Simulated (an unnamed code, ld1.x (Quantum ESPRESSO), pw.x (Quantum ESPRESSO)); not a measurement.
# antimony (Sb) (diamond): variants of one ultrasoft potential in the solid

- Element: antimony (Sb)
- Generator: ld1.x (Quantum ESPRESSO) 7.5
- Type: ultrasoft
- Functional: PBE
- Relativity: scalar-relativistic
- Frozen core: [Kr] 4d10
- Valence charge: 5
- Reference configuration: 5s2 5p3
- Partial waves: 5s (bound): rcut 1.45, rcutus 1.85 bohr; 5s channel at 2.65 Ry: rcut 1.45, rcutus 1.85 bohr; 5p (bound): rcut 2.05, rcutus 2.65 bohr; 5p channel at 0.05 Ry: rcut 2.05, rcutus 2.65 bohr; 5d channel at 0.35 Ry: rcut 2.30, rcutus 2.70 bohr; 5d channel at 2.5 Ry: rcut 2.30, rcutus 2.70 bohr
- Local potential: all-electron potential smoothed inside 1.70 bohr (lloc = -1)
- Core correction: Bessel-smoothed model core, default radius (core density twice the valence density)
- Augmentation charge: PSQ, radius 1.65 bohr

Crystal test: diamond Sb in pw.x 7.5, no spin, 8³ k-points, Fermi–Dirac smearing 0.01 Ry, cutoffs set for each file from its atomic test. The reference is all-electron LAPW (unnamed code) with the same functional, mesh and smearing; V0 and B0 come from Birch–Murnaghan fits to the pressures at five volumes. Errors are pseudo minus all-electron; Δ is the rms difference of the E(V) curves that follow from these fits, minima aligned, over ±6 % about the mean V0. Mesh and smearing are coarse, so the numbers serve the comparison and aren't converged zero-temperature values; the lattice is a test structure that the element need not adopt.

All-electron: a0 = 6.995 Å (V0 = 42.78 Å³/atom), B0 = 31.2 GPa.

Base: The logarithmic derivative shows an extra or strongly shifted pseudo pole above the reference energy (s near 0.41 Ry).

2 further variants are left out: they gave no file fit for a test, a broken result, the same result as the base, or pressures whose basis-set error rivals the error shown.

```tsv
change	cutoffs (Ry)	pw.x	a0 (Å)	a0 error (%)	B0 error (%)	Δ (meV/atom)	mean pressure error (GPa)
base	40/320	converged	6.995	-0.01	+1.1	0.1	-0.00
waves 5p (bound): rcut 2.05, rcutus 2.50 bohr; 5p channel at 0.05 Ry: rcut 2.05, rcutus 2.50 bohr	40/320	converged	6.995	-0.00	+1.2	0.1	-0.00
all radii but the core radius scaled by about 1.17 (s 2.16, p 3.10, d 3.16 bohr, rcut 1.70/2.40/2.70); local potential all-electron potential smoothed inside 1.98 bohr (lloc = -1); augmentation PSQ, radius 1.94 bohr	40/320	converged	6.999	+0.06	+0.8	0.5	+0.05
```

Q: Give the row for: core [Ar] 3d10, valence charge 23; reference 4s2 4p6 4d10 5s2 5p3; waves now 4s (bound): rcut 1.00, rcutus 1.30 bohr; 5s (bound): rcut 1.00, rcutus 1.30 bohr; 4p (bound): rcut 1.10, rcutus 1.25 bohr; 5p (bound): rcut 1.10, rcutus 1.25 bohr; 4d (bound): rcut 0.90, rcutus 1.15 bohr; 4d channel at 2.5 Ry: rcut 0.90, rcutus 1.15 bohr; 4f channel at 0.4 Ry: rc 0.95 bohr; local potential the f channel; core correction none; augmentation PSQ, radius 0.80 bohr.

A: pw.x: failed (cdiaghg: S matrix not positive definite).

Timing: 4 of the runs behind this needed 1.2 to 5.3 s of wall time each, on one thread of Arm Neoverse V2. The hosts were shared, so the times are rough.
